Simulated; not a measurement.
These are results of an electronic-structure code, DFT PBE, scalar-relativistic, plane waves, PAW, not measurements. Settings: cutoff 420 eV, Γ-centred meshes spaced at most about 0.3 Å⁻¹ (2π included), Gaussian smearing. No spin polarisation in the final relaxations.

Temperature and zero-point effects are left out.

Two relaxed structures of ZnCd2Te3:

A.

Space group P3m1 (No. 156). a = 4.571 Å, b = 4.571 Å, c = 11.257 Å, α = 90.00°, β = 90.00°, γ = 120.00°
```
atom  site  symmetry       x       y       z
  Zn    1b       3m.  0.3333  0.6667  0.6675
  Cd    1a       3m.  0.0000  0.0000  0.9921
  Cd    1c       3m.  0.6667  0.3333  0.3379
  Te    1c       3m.  0.6667  0.3333  0.0846
  Te    1b       3m.  0.3333  0.6667  0.4297
  Te    1a       3m.  0.0000  0.0000  0.7382
```

B.

Space group P6_3mc (No. 186). a = 4.565 Å, b = 4.565 Å, c = 22.606 Å, α = 90.00°, β = 90.00°, γ = 120.00°
| atom | site | symmetry | x | y | z |
| --- | --- | --- | --- | --- | --- |
| Zn | 2b | 3m. | 0.3333 | 0.6667 | 0.3346 |
| Cd | 2b | 3m. | 0.3333 | 0.6667 | 0.9997 |
| Cd | 2b | 3m. | 0.3333 | 0.6667 | 0.6723 |
| Te | 2b | 3m. | 0.3333 | 0.6667 | 0.1259 |
| Te | 2b | 3m. | 0.3333 | 0.6667 | 0.4535 |
| Te | 2b | 3m. | 0.3333 | 0.6667 | 0.7989 |

**Question.** Which is lower in energy, and by how much?

**Answer.** A is lower, by 5 meV/atom. A has Zn and Cd ordered on zinc blende sites, space group P3m1 (No. 156), 34.0 Å³/atom and a gap of 0.58 eV on its mesh; B has Zn and Cd ordered on wurtzite sites, space group P6_3mc (No. 186), 34.0 Å³/atom and a gap of 0.60 eV. Counting Te atoms around Cd and Zn (those within 1.25 times the shortest such distance or 1.15 times the sum of covalent radii), A and B both have Zn 4, Cd 4. Both come from invented guesses.

These runs have no spin–orbit coupling, which can matter for Te. Kohn–Sham gaps at this level usually fall short of measured ones. The missing spin–orbit coupling can work the other way here. Cells relaxed within their symmetry can be saddle points.

Time and hardware: of two of the runs behind this (PBE cell relaxation; inputs of 6 to 12 atoms), the shorter took 5.1 min of wall time and the longer 9.3 min, on one thread of Arm Neoverse V2. Launch command: `dft run input.yaml --threads 1 --pin off --max-ram 2560MiB --backend cpu --events-out ev --progress --plain --runs-dir out`. The hosts were shared with other jobs. The program was a development build.
